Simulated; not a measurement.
# Ga: how the settings move a single-point run

Question: which choices in the input matter for Ga?

Method: reference: DFT, PBE, PAW with the program's default frozen-core files, scalar-relativistic.

## Step 1: The system as given

It takes space group Cmce (No. 64, orthorhombic). Conventional cell: a = 4.511 Å, b = 7.645 Å, c = 4.517 Å, α = 90.00°, β = 90.00°, γ = 90.00°. Ga (site symmetry m) is surrounded by 7 Ga at 2.44 to 2.79 Å.

As a file:

```cif
data_structure
_symmetry_space_group_name_H-M 'P 1'
_symmetry_Int_Tables_number 1
_cell_length_a 4.4382
_cell_length_b 4.4382
_cell_length_c 4.5167
_cell_angle_alpha 90.000
_cell_angle_beta 90.000
_cell_angle_gamma 118.916
_cell_volume 77.88
loop_
_atom_site_label
_atom_site_type_symbol
_atom_site_fract_x
_atom_site_fract_y
_atom_site_fract_z
_atom_site_occupancy
Ga1 Ga 0.15250 0.84750 0.07850 1
Ga2 Ga 0.65250 0.34750 0.42150 1
Ga3 Ga 0.84750 0.15250 0.92150 1
Ga4 Ga 0.34750 0.65250 0.57850 1
```

## Step 2: The reference run

Contents of input.yaml:

```yaml
crystal:
  lattice:
    - [2.25535, -3.8224, 0.0]
    - [2.25535, 3.8224, 0.0]
    - [0.0, 0.0, 4.5167]
  atoms:
    - { symbol: Ga, position: [0.1525, 0.8475, 0.0785] }
    - { symbol: Ga, position: [0.6525, 0.3475, 0.4215] }
    - { symbol: Ga, position: [0.8475, 0.1525, 0.9215] }
    - { symbol: Ga, position: [0.3475, 0.6525, 0.5785] }
kpoints:
  mp_grid: { grid: [11, 11, 9] }
  band_path:
    path:
      - [0.0, 0.0, 0.0]
      - [-0.5, 0.5, 0.0]
      - [-0.337035342, 0.662964658, 0.0]
      - [0.337035342, 0.337035342, 0.0]
      - [0.0, 0.0, 0.0]
      - [0.0, 0.0, 0.5]
      - [0.337035342, 0.337035342, 0.5]
      - [-0.337035342, 0.662964658, 0.5]
      - [-0.5, 0.5, 0.5]
    npoints: 14
scf:
  occupations: { method: fermi_dirac, width: 0.03 }
hamiltonian:
  xc: pbe
  pseudopotentials: { kind: paw }
output:
  forces: true
  stress: true
  eigenvalues: true
  efg: { contact_densities: true }
  populations: true
  bader: true
  dos: { projected: true, de: 0.2, e_range: [-14, 8] }
  write_density: true
  write_potential: true
  elf: true
  volumetric_format: npy
```

Launch:

```console
$ dft run input.yaml --threads 1 --pin off --max-ram 3072MiB --backend cpu --events-out ev --progress --plain --runs-dir out
```

## Step 3: Changing settings: dr2_threshold 1.0e-08, n_extra_bands 16

Changes to input.yaml since step 2:

```diff
@@ -26,2 +26,4 @@
   occupations: { method: fermi_dirac, width: 0.03 }
+  convergence: { dr2_threshold: 1.0e-08 }
+  n_extra_bands: 16
 hamiltonian:
@@ -35,7 +37 @@
   populations: true
-  bader: true
-  dos: { projected: true, de: 0.2, e_range: [-14, 8] }
-  write_density: true
-  write_potential: true
-  elf: true
-  volumetric_format: npy
```

Q: Predict the outcome of this session. Wanted: for each run, ending; energy change; pressure; gap; force.

The runs gave:

```
                                       run     ending  energy change  pressure (GPa)  gap (eV)  force (eV/Å)  cycles  time
                                 reference  converged              0             2.3      0.00          0.46       7  90 s
1: dr2_threshold 1.0e-08, n_extra_bands 16  converged   0.0 meV/atom             2.3      0.00          0.46       9  38 s
```

Times don't compare one to one where runs were asked for different outputs or read a saved state (see the inputs); cycles may leave out searches for a lower state.

Residual by cycle in the longest SCF loop of each run; runs are numbered as in the table. The quantity is the density residual dr2, in eV.

```
cycle  reference    run 1
    1    0.00156  0.00158
    2     7.1e-4   7.2e-4
    3     3.2e-4   3.3e-4
    4     6.0e-5   5.0e-5
    5     9.9e-6   7.8e-6
    6     3.0e-7   3.0e-7
    7     8.0e-8   5.9e-8
    8          -   1.9e-8
    9          -   1.1e-9
```

**Reading.** Same state: the changed convergence setting and band count leaves the energy within 0.5 meV/atom.

**Sources of the measured values.**

The phase meant is orthorhombic α-Ga, space group $Cmce$, stable at ambient pressure up to melting near $30\,^\circ\mathrm{C}$. All values come from reference works and serve as general checks, not fine tests.

The density of the solid is given as $5.91\ \mathrm{g\,cm^{-3}}$ [9], and the specific gravity at $20\,^\circ\mathrm{C}$ as $5.91$ [10]. The compressibility, $20\times10^{-13}\ \mathrm{cm^2\,dyn^{-1}}$ [11], corresponds to a bulk modulus of $50$ GPa, somewhat below the usual value of about $57$ GPa.

The cohesive energy is $64.8\ \mathrm{kcal\,mol^{-1}}$ [6]. The atomization enthalpy at $298.15$ K, $273.6\ \mathrm{kJ\,mol^{-1}}$ [5], is higher by between $2$ and $3\ \mathrm{kJ\,mol^{-1}}$ and includes thermal terms. The enthalpy of fusion, $80.12\ \mathrm{kJ\,kg^{-1}}$ [8], tests a model of the liquid as much as one of the crystal.

The Debye temperature is $325$ K [3]. The electronic specific heat coefficient is $0.60$ [3] or, for the normal state, $0.596\ \mathrm{mJ\,mol^{-1}\,K^{-2}}$ [7], the same within rounding. The superconducting transition is put at $1.08$ K [2], $1.083$ K [3] and $1.091$ K [4]; other forms of gallium, such as β-Ga and amorphous films, have transitions several kelvin higher.

Nuclear quadrupole resonance at $4.2$ K gives a $^{69}\mathrm{Ga}$ frequency of $11.3122$ MHz [1], a coupling $e^2Qq$ of $22.5$ MHz [1] and an asymmetry parameter of $17.9\,\%$ [1]. For spin $3/2$ the frequency follows from the other two, so these are not three independent tests. A computed field gradient must first be converted with the nuclear quadrupole moment, and only its magnitude compared.

The Ga $3d$ binding energy from X-ray photoemission is $18.5$ eV [12], on an older energy calibration. It is an electron removal energy, which a Kohn–Sham eigenvalue does not strictly represent.

Relative to a static calculation, zero-point motion lowers the cohesive energy by roughly $3\ \mathrm{kJ\,mol^{-1}}$, thermal expansion lowers the room-temperature density by roughly $1\,\%$, and electron–phonon coupling raises the electronic specific heat above its band value.

Sources

[1] a printed reference work, on nuclear quadrupole resonance data for metal compounds
[2] a printed reference work, on disorder dependence of superconducting transition temperatures
[3] a printed reference work, on magnetic transitions and superconducting properties of elements
[4] a printed reference work, on superconducting critical temperatures of elements and compounds
[5] a printed reference work, on atomization energies and heats of formation in teaching
[6] a printed reference work, on crystal bonding, cohesive energies and elasticity of elements
[7] a printed reference work, on thermodynamics and critical parameters of elemental superconductors
[8] a printed reference work, on heat storage materials for electronics cooling
[9] a printed reference work, on physical properties of inorganic compounds, iron to mercury
[10] a printed reference work, on cast iron grades and physical properties of metals
[11] a printed reference work, on pseudopotential theory of cohesion in simple metals
[12] a printed reference work, on photoelectron spectroscopy chemical shifts of metals and oxides

Run times: of two timed runs behind this (inputs of 4 atoms), the shorter needed 38 s of wall time and the longer 90 s, on one thread of Intel Xeon Platinum 8488C (Sapphire Rapids). The hosts were shared, so the times are rough. The program was a development build.
